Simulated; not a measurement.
# HfO2 (model cell, started as fluorite): following an unstable mode, part 2 of 3

Aim: this structure of HfO2 (model cell, started as fluorite) is to be tested for unstable modes, and one is followed downhill.

DFT PBE, scalar-relativistic, plane waves, PAW; PAW set soft_1.

So far, highest frequency on the path or at a solved wavevector (cm⁻¹): step 2 (phonons on a q mesh) 676. Also lowest frequency on the path (cm⁻¹): step 2 -230.

### Step 5. Energy along the mode, all amplitudes (two of the runs are shown above)

An imaginary frequency means negative curvature, so the energy should fall and then rise again as anharmonic terms take over.

Numbers from this step:

* depth at the lowest point sampled: 25.39 meV/atom
* largest atomic shift at that point: 0.22 Å

The energy from the parent by largest atomic shift:

```tsv
largest atomic shift (Å)	energy from the parent (meV/atom)
0.000	0
0.040	-1.63
0.080	-6.12
0.140	-15.7
0.220	-25.4
0.320	-13.8
0.450	71.8
```

Displacement at unit largest shift by atom:

```tsv
atom	x (Å)	y (Å)	z (Å)	size
Hf1	0.00	0.00	0.00	0.00
Hf2	0.00	0.00	0.00	0.00
O3	1.00	0.00	0.00	1.00
O4	-1.00	0.00	0.00	1.00
O5	1.00	0.00	0.00	1.00
O6	-1.00	0.00	0.00	1.00
```

The lowest of the steps tried is at 0.22 Å, 25.4 meV/atom below the parent; the bottom of the well need not coincide with a step.

### Step 6. Relaxing from the distorted cell

Starting from the lowest point found, all atoms and the cell are let go, so that strain and other modes of the same symmetry can join in.

input.yaml reads:

```yaml
crystal:
  lattice:
    - [0.0, -2.5490453536, -2.5490453536]
    - [0.0, 2.5490453536, -2.5490453536]
    - [5.0980907072, 0.0, 0.0]
  atoms:
    - { symbol: Hf, position: [0.5, 0.5, 0.5] }
    - { symbol: Hf, position: [0.0, 0.0, 0.0] }
    - { symbol: O, position: [0.0, 0.5, 0.7931534103] }
    - { symbol: O, position: [0.5, 0.0, 0.2068465897] }
    - { symbol: O, position: [0.0, 0.5, 0.2931534103] }
    - { symbol: O, position: [0.5, 0.0, 0.7068465897] }
kpoints:
  mp_grid: { grid: [6, 6, 6] }
hamiltonian:
  xc: pbe
  pseudopotentials: { kind: paw, paw: { folder: soft_1 } }
scf:
  occupations: { method: fixed }
output:
  forces: true
  stress: true
  eigenvalues: true
relax:
  adjacent_minimum: "off"
  f_tol: 0.002
  max_steps: 120
  cell: { stress_tol: 0.03 }
```

Command:

```console
> dft run input.yaml --threads 4 --pin off --max-ram 16384MiB --backend cpu --events-out ev --progress --plain --runs-dir out
```

Numbers of over 12 decimals in the logs are rounded to 6 here.

Log:

```text
[...]
Crystal: 6 atoms, lattice volume = 66.251 Å³
Basis set: ecut = 420 eV, 1281 PW (Γ), exchange–correlation on 50×50×72 points (8 copies of the dense FFT grid, shifted against one another)
Bands: 46, of which v1, the nominal top of the filled ones, is band 38 counted from 1 (37 counted from 0)
Symmetry: 16 space group operations
[...]
k-points: 40 of 216
[...]
SCF iter   1: F=—  HF=-33725.755288 eV  |F-HF|=—  |Δ(HF+E_count)|=         —  Δρ=8.68e-2  dr2=3.75e0  ethr=3.10e-3  ⟨swp⟩=4.2  Hψ=5120  notcnv=0  defer=162
[...]
SCF iter  10: F=-33724.665462 eV  HF=-33724.665462 eV  |F-HF|=2.94e-9  |Δ(HF+E_count)|=   1.97e-7  Δρ=1.70e-6  dr2=9.85e-10  ethr=6.27e-11  ⟨swp⟩=4.1  Hψ=7858  notcnv=0
SCF 1 converged in 10 iterations: F = -33724.665462 eV  dr2 = 9.85e-10
[...]
relax step   1: F+E_penalty+E_count = -33724.66546224 eV  Δ(F+E_penalty+E_count) = +0.000e0 eV  max|allowed force component| = 7.223e-2 eV/Å  Δτ_max = 0.0000 Å  P = +4.125 GPa  Ω = 66.251 Å³  (10 SCF iters, dr2 threshold 1.00e-7 eV, accepted)
Crystal: 6 atoms, lattice volume = 67.881 Å³
Basis set: ecut = 420 eV, 1293 PW (Γ), exchange–correlation on 50×50×72 points (8 copies of the dense FFT grid, shifted against one another)
[...]
iter 1 solved again at ethr=1.57e-5 eV; its pass at ethr=3.10e-3 eV (dr2=1.19e-2 eV) is discarded
[...]
SCF iter   7: F=-33724.656996 eV  HF=-33724.656996 eV  |F-HF|=2.95e-7  |Δ(HF+E_count)|=   4.04e-6  Δρ=1.97e-5  dr2=2.09e-7  ethr=7.89e-10  ⟨swp⟩=12.0  Hψ=11424  notcnv=0
SCF 2 converged in 7 iterations: F = -33724.656996 eV  dr2 = 2.09e-7
relax step   2: F+E_penalty+E_count = -33724.65699630 eV  Δ(F+E_penalty+E_count) = +8.466e-3 eV  max|allowed force component| = 3.336e-1 eV/Å  Δτ_max = 0.0080 Å  P = -1.024 GPa  Ω = 67.881 Å³  energy of the carried Pulay correction = -5.148e-3 eV  (7 SCF iters, dr2 threshold 6.00e-7 eV, rejected (line search))
Crystal: 6 atoms, lattice volume = 67.598 Å³
Basis set: ecut = 420 eV, 1297 PW (Γ), exchange–correlation on 50×50×72 points (8 copies of the dense FFT grid, shifted against one another)
[...]
SCF iter  10: F=-33724.706044 eV  HF=-33724.706044 eV  |F-HF|=7.28e-12  |Δ(HF+E_count)|=  1.38e-10  Δρ=1.07e-7  dr2=4.79e-12  ethr=1.00e-12  ⟨swp⟩=12.7  Hψ=12192  notcnv=0
SCF 3 converged in 10 iterations: F = -33724.706044 eV  dr2 = 4.79e-12
relax step   3: F+E_penalty+E_count = -33724.70604429 eV  Δ(F+E_penalty+E_count) = -4.058e-2 eV  max|allowed force component| = 1.692e-1 eV/Å  Δτ_max = 0.0143 Å  P = -0.143 GPa  Ω = 67.598 Å³  energy of the carried Pulay correction = -4.263e-3 eV  (10 SCF iters, accepted)
[...]
relax step   4: F+E_penalty+E_count = -33724.71811288 eV  Δ(F+E_penalty+E_count) = -1.207e-2 eV  max|allowed force component| = 1.170e-1 eV/Å  Δτ_max = 0.0236 Å  P = +0.093 GPa  Ω = 67.869 Å³  energy of the carried Pulay correction = -5.108e-3 eV  (6 SCF iters, dr2 threshold 6.00e-7 eV, accepted)
[...]
relax step   5: F+E_penalty+E_count = -33724.72254988 eV  Δ(F+E_penalty+E_count) = -4.437e-3 eV  max|allowed force component| = 5.629e-4 eV/Å  Δτ_max = 0.0345 Å  P = -0.547 GPa  Ω = 68.566 Å³  energy of the carried Pulay correction = -7.272e-3 eV  (7 SCF iters, dr2 threshold 6.00e-7 eV, accepted)
[...]
relax step   6: F+E_penalty+E_count = -33724.72405893 eV  Δ(F+E_penalty+E_count) = -1.509e-3 eV  max|allowed force component| = 9.198e-3 eV/Å  Δτ_max = 0.0065 Å  P = +0.403 GPa  Ω = 68.175 Å³  energy of the carried Pulay correction = -6.062e-3 eV  (5 SCF iters, dr2 threshold 6.00e-7 eV, accepted)
[...]
relax step   7: F+E_penalty+E_count = -33724.72388363 eV  Δ(F+E_penalty+E_count) = +1.753e-4 eV  max|allowed force component| = 2.540e-4 eV/Å  Δτ_max = 0.0015 Å  P = +0.011 GPa  Ω = 68.318 Å³  energy of the carried Pulay correction = -6.504e-3 eV  (4 SCF iters, dr2 threshold 6.00e-7 eV, accepted)
[...]
relax step   8: F+E_penalty+E_count = -33724.73245466 eV  Δ(F+E_penalty+E_count) = -8.571e-3 eV  max|allowed force component| = 6.875e-4 eV/Å  Δτ_max = 0.0000 Å  P = +0.204 GPa  Ω = 68.318 Å³  stress off target by 3.83e-1 GPa  SCF on the basis re-selected at this cell (its energy is not comparable with the rows above)  (8 SCF iters)
[...]
relax step   9: F+E_penalty+E_count = -33724.73229105 eV  Δ(F+E_penalty+E_count) = +1.636e-4 eV  max|allowed force component| = 1.957e-4 eV/Å  Δτ_max = 0.0019 Å  P = +0.009 GPa  Ω = 68.411 Å³  energy of the carried Pulay correction = -2.726e-4 eV  (4 SCF iters, dr2 threshold 3.67e-7 eV, accepted)
[...]
SCF iter   7: F=-33724.732567 eV  HF=-33724.732567 eV  |F-HF|=7.28e-12  |Δ(HF+E_count)|=  2.91e-11  Δρ=7.00e-8  dr2=1.26e-12  ethr=1.00e-12  ⟨swp⟩=12.7  Hψ=11649  notcnv=0
SCF 10 converged in 7 iterations: F = -33724.732567 eV  dr2 = 1.26e-12
relax step  10: F+E_penalty+E_count = -33724.73256686 eV  Δ(F+E_penalty+E_count) = -2.758e-4 eV  max|allowed force component| = 1.614e-4 eV/Å  Δτ_max = 0.0000 Å  P = +0.012 GPa  Ω = 68.411 Å³  stress off target by 2.54e-2 GPa  SCF on the basis re-selected at this cell (its energy is not comparable with the rows above)  (7 SCF iters)
[...]
SCF converged after 7 iterations
Free energy (F): -33724.732567 eV
[...]
Internal energy: -33724.732567 eV  (E = F + TS)
E sigma→0 (E₀):  -33724.732567 eV
Fermi energy:    13.176968 eV
[...]
--- Forces (eV/Å), atoms counted from 1 ---
  atom   1  Hf     0.00000000     0.00000000     0.00000000
  atom   2  Hf    -0.00000000     0.00000000     0.00000000
  atom   3  O      0.00016145     0.00000000     0.00000000
  atom   4  O     -0.00016145     0.00000000    -0.00000000
  atom   5  O      0.00016145     0.00000000    -0.00000000
  atom   6  O     -0.00016145     0.00000000     0.00000000
  max |Σ_I F_I| component: 1.39e-17 eV/Å
--- Stress (GPa, compression-positive) ---
        0.025420       0.000000       0.000000
        0.000000       0.004799      -0.000000
        0.000000       0.000000       0.004799
  P = ⅓ Tr σ = 0.0117 GPa (0.117 kbar)
--- Band table (eV; the first three rows and the last of 40) ---
  k-point 0: bands = [... 34 lower, 12.3989, 13.0251, 13.1132, 13.1132, 17.8468, 17.8682, 19.0130, 19.1873, ... 4 higher]
  k-point 1: bands = [... 34 lower, 12.0428, 12.6106, 13.1289, 13.1289, 17.9430, 17.9879, 19.0457, 19.0811, ... 4 higher]
  k-point 2: bands = [... 34 lower, 12.3392, 12.3392, 13.1609, 13.1609, 18.1550, 18.3556, 18.8074, 19.0203, ... 4 higher]
  k-point 39: bands = [... 34 lower, 11.7233, 11.7233, 13.1034, 13.1034, 18.9922, 18.9922, 19.4145, 19.4145, ... 4 higher]
--- Relaxed structure (8 steps of the walk, 7 accepted, 2 SCFs on fresh bases) ---
  F+E_penalty+E_count = -33724.73256686 eV   max|allowed force component| = 1.614e-4 eV/Å   (the final SCF, on the basis selected at the relaxed cell)
  cell:  # Å, volume = 68.4112 Å³
    - [0, -2.548986, -2.548986]
    - [0, 2.548986, -2.548986]
    - [5.264562, 0, 0.0]
  atoms:
    - { symbol: Hf, position: [0.5, 0.5, 0.5] }
    - { symbol: Hf, position: [0, 0, 0] }
    - { symbol: O, position: [0.0, 0.5, 0.806740] }
    - { symbol: O, position: [0.5, 0.0, 0.193260] }
    - { symbol: O, position: [0.0, 0.5, 0.306740] }
    - { symbol: O, position: [0.5, 0.0, 0.693260] }
```

Run time: 23 s. Hardware: 4 threads of Arm Neoverse V1, shared host; peak memory 0.45 GiB.

The steps of the relaxation:

```tsv
step	energy less that of the first step (eV)	largest force component (eV/Å)	pressure (GPa)	volume (Å³)
1	0.0000	0.0722	4.12	66.25
2	0.0085	0.3336	-1.02	67.88
3	-0.0406	0.1692	-0.14	67.60
4	-0.0527	0.1170	0.09	67.87
5	-0.0571	0.0006	-0.55	68.57
6	-0.0586	0.0092	0.40	68.18
7	-0.0584	0.0003	0.01	68.32
8*	-0.0670	0.0007	0.20	68.32
9	-0.0668	0.0002	0.01	68.41
10*	-0.0671	0.0002	0.01	68.41
```

Relaxation steps marked * repeat the geometry before them on a plane-wave basis chosen anew for their cell, so energy and pressure can jump there. Relaxation step 2 was tried and not accepted.

The run keeps the 16 symmetry operations that it works with, so distortions that break them were not tested.

```tsv
conventional cell, symmetrised	before	after	change
a (Å)	3.605	3.605	-0.0 %
b (Å)	3.605	3.605	-0.0 %
c (Å)	5.098	5.265	+3.3 %
volume (Å³/atom)	11.04	11.40	+3.3 %
```

The atoms that moved most (Å, as changes of fractional coordinates times the final cell):

```tsv
atom	dx	dy	dz	length
O4	-0.072	0.000	0.000	0.072
O5	0.072	0.000	0.000	0.072
O6	-0.072	0.000	0.000	0.072
O3	0.072	0.000	0.000	0.072
```

The relaxed structure:

```xyz
6
Lattice="0.0000 -2.5490 -2.5490 0.0000 2.5490 -2.5490 5.2646 0.0000 0.0000" Properties=species:S:1:pos:R:3 pbc="T T T"
Hf    2.6323    0.0000   -2.5490
Hf    0.0000    0.0000    0.0000
O     4.2471    1.2745   -1.2745
O     1.0174   -1.2745   -1.2745
O     1.6149    1.2745   -1.2745
O     3.6497   -1.2745   -1.2745
```

This step gave:

- pressure: 0.01167 GPa
- gap on the k-mesh: 4.670 eV
- volume per atom: 11.40 Å³

The distorted start has space group P4_2/nmc; the relaxation ends in P4_2/nmc.

### Step 7. The new phase in its own primitive cell

The relaxed structure is symmetrised, reduced to its primitive cell and relaxed tightly, as its phonons need.

input.yaml, the sections that differ from step 6:

```yaml
crystal:
  lattice:
    - [3.6048112703, 0.0, 0.0]
    - [0.0, 3.6048112703, 0.0]
    - [0.0, 0.0, 5.2645623042]
  atoms:
    - { symbol: Hf, position: [0.5, 0.5, 0.5] }
    - { symbol: Hf, position: [0.0, 0.0, 0.0] }
    - { symbol: O, position: [0.0, 0.5, 0.806740315] }
    - { symbol: O, position: [0.5, 0.0, 0.193259685] }
    - { symbol: O, position: [0.0, 0.5, 0.306740315] }
    - { symbol: O, position: [0.5, 0.0, 0.693259685] }
kpoints:
  mp_grid: { grid: [6, 6, 4] }
relax:
  adjacent_minimum: "off"
  f_tol: 0.001
  max_steps: 60
  cell: { stress_tol: 0.01 }
# hamiltonian, scf, output: as in step 6
```

Log:

```text
[...]
Crystal: 6 atoms, lattice volume = 68.411 Å³
Basis set: ecut = 420 eV, 1321 PW (Γ), exchange–correlation on 50×50×72 points (8 copies of the dense FFT grid, shifted against one another)
Bands: 46, of which v1, the nominal top of the filled ones, is band 38 counted from 1 (37 counted from 0)
Symmetry: 16 space group operations
[...]
k-points: 30 of 144
[...]
cell:  # Å, volume = 68.4159 Å³
    - [3.604797, 0, 0]
    - [0, 3.604797, 0]
    - [0, 0, 5.264966]
  atoms:
    - { symbol: Hf, position: [0.5, 0.5, 0.500000] }
    - { symbol: Hf, position: [0, 0, 0] }
    - { symbol: O, position: [0, 0.5, 0.806752] }
    - { symbol: O, position: [0.5, 0.0, 0.193248] }
    - { symbol: O, position: [0, 0.5, 0.306752] }
    - { symbol: O, position: [0.5, 0.0, 0.693248] }
[key lines of the parts left out:]
SCF converged after 7 iterations
Free energy (F): -33724.732470 eV
Fermi energy:    13.175867 eV
P = ⅓ Tr σ = -0.0006 GPa (-0.006 kbar)
```

The job ended after 6.6 s (4 threads; peak memory 0.43 GiB).

Little changed from the start: no atom moved by 0.005 Å and no cell edge by 0.1 %.

This step gave:

* pressure: -6.26e-4 GPa
* direct gap on mesh: 4.733 eV

The largest force component left is 0.60 meV/Å and the pressure is -0.001 GPa, within the tolerances set. The cell now holds 11.40 Å³/atom.

(Continued in part 3 of 3.)

[Logs are printed without paths, hosts, clocks, repeated set-up lines and the standing remarks that a program may print on its own settings, such as how far it seeks lower states.]

[Hosts, paths, dates, database ids (printed as entryN), source tags and the programs' standing remarks are cut or masked in the printed files.]
